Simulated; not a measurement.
## Prototype screening

Method: DFT r2SCAN, scalar-relativistic, plane waves, PAW. Settings: cutoff 500 eV, Γ-centred meshes no coarser than 0.19 Å⁻¹ for metals and 0.3 Å⁻¹ for insulators (2π included), Gaussian smearing.

Each formula was placed on the sites of the named type and relaxed at zero pressure without lowering the symmetry. No run is spin-polarised. The smearing is 0.1 eV for metals and 0.01 to 0.02 eV otherwise. The zero of energy is the elements' standard structures at the same level; no fitted shifts are applied.

For metals, differences of a few meV/atom aren't resolved.

```csv
formula,started on type,final group,a or a / b (Å),c (Å),V (Å³/atom),E over elements (eV/atom),gap on mesh (eV)
Nb3P,Li3N,P6/mmm,4.49,4.68,20.4,0.44,0.00
Nb,simple hexagonal,P6/mmm,2.86,2.72,19.2,0.61,0.00
Nb,samarium (9R),R-3m,2.86,23.64,18.6,0.30,0.00
Nb,beta-tungsten (A15),Pm-3n,5.29,5.29,18.5,0.10,0.00
Nb,indium (bct),I4/mmm,2.73,4.92,18.4,0.13,0.00
```

Run times: 7 timed runs behind this took 11 s to 6.6 min of wall time each (median 2.4 min), on one thread of Arm Neoverse V1 (where recorded). Some hosts were shared, and the program was a development build.
